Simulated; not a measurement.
All numbers below come from DFT PBE, scalar-relativistic, plane waves, PAW. All cells share a 420 eV cutoff and Γ-centred k meshes spaced at most about 0.3 Å⁻¹ (about 0.25 or finer for metals, 2π included). Spin is collinear in cells that carry moments; the others ran without spin or lost their moments.

All energies are static (0 K, no zero-point motion).

Task: Order these relaxed structures of Ca3Zr2N by energy, lowest first, with the energy over the lowest of them.
A.
(parallel moments up to 0.2 μB)
```xyz
6
Lattice="3.3646 0.0000 0.0000 -1.6823 2.9139 0.0000 0.0000 0.0000 15.2706" Properties=species:S:1:pos:R:3 pbc="T T T"
Ca    0.0000    0.0000    7.6353
Ca    0.0000    1.9426    1.3036
Ca    1.6823    0.9713   13.9670
Zr    0.0000    1.9426   10.5556
Zr    1.6823    0.9713    4.7150
N     0.0000    0.0000    0.0000
```

B.
(no moments)
```xyz
6
Lattice="7.1083 0.0000 0.0000 -3.5541 6.1559 0.0000 0.0000 0.0000 6.5677" Properties=species:S:1:pos:R:3 pbc="T T T"
Ca    3.5541    0.0000    0.0000
Ca   -1.7771    3.0780    0.0000
Ca    1.7771    3.0780    0.0000
Zr    0.0000    0.0000    1.3862
Zr    0.0000    0.0000    5.1814
N     0.0000    0.0000    3.2838
```

Result: A (0 meV/atom), B (589 meV/atom). Forms: A P-3m1; B P6/mmm. Counting Ca or Zr atoms around N (for each partner element, those within 1.25 times its shortest distance or 1.15 times the sum of covalent radii, where it is the nearest in units of that sum or under 1.3): A has N 6; B has N 2. Both come from invented guesses.

A magnetic state wasn't ruled out in cells without spin, among them P6/mmm. The magnetic state reached may not be the lowest. Cells relaxed within their symmetry can be saddle points. Some candidate types were left out of the draw beforehand, so a known form may be missing.
